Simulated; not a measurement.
Structure: a WS2 bilayer, stacking AB, at its r2SCAN+rVV10 minimum. The sheet's in-plane cell has a = 3.171 Å, b = 3.171 Å (γ = 120.0°), and its outermost atoms lie 9.38 Å apart along the normal. W has 6 S at 2.41 Å; S has 3 W at 2.41 Å.

4 runs of a PAW code on this cell differ in the functional (and in the settings that go with it). Levels are in eV from each run's valence top; v1 is the last filled band, c1 the first empty one.

Run A, mean stress -6.5 N/m (compression positive):
```tsv
point	v2	v1	c1	c2
Γ	-0.66	0.00	2.47	2.47
M	-1.37	-1.27	2.42	2.47
K	-0.46	-0.40	1.37	1.43
```

Run B, mean stress -2.1 N/m (compression positive):
```tsv
point	v2	v1	c1	c2
Γ	-0.68	0.00	3.21	3.21
M	-1.59	-1.50	3.17	3.22
K	-0.43	-0.38	1.91	1.95
```

Run C, mean stress +1.5 N/m (compression positive):
```tsv
point	v2	v1	c1	c2
Γ	-0.65	0.00	2.65	2.65
M	-1.45	-1.36	2.60	2.66
K	-0.47	-0.41	1.51	1.56
```

Run D, mean stress -2.2 N/m (compression positive):
```tsv
point	v2	v1	c1	c2
Γ	-0.70	0.00	3.90	3.90
M	-1.63	-1.54	3.87	3.92
K	-0.43	-0.38	2.57	2.61
```

Problem. Match the runs to LDA, r2SCAN, HSE06, PBE0.

Solution. A is LDA, B is HSE06, C is r2SCAN, D is PBE0. In order of the gap: LDA 1.37, r2SCAN 1.51, HSE06 1.91, PBE0 2.57 eV.

These are computed values for a spin-unpolarised cell that may be hypothetical; none is a measurement.

No spin-orbit coupling is included; it can move band edges with weight on the heavy atoms by tenths of an eV.

The program warns that its thresholds are loose for a hybrid's stress.

The meshes of the hybrids are coarse, so their gaps aren't converged to the digits shown.

Time and hardware: 7 timed runs behind this (inputs of 6 atoms) took 8.1 s to 2.3 min of wall time each (median 79 s), on 4 threads of Arm Neoverse V2. Of these: LDA single point, 8.1 s; PBE band structure, 13 s; r2SCAN single point, 19 s; r2SCAN+rVV10 relaxation, 2.1 min; HSE06 single point, 2.1 min; PBE0 single point, 2.3 min. This isn't a like-for-like benchmark. The hosts were shared, so the times are rough. The program was a development build.
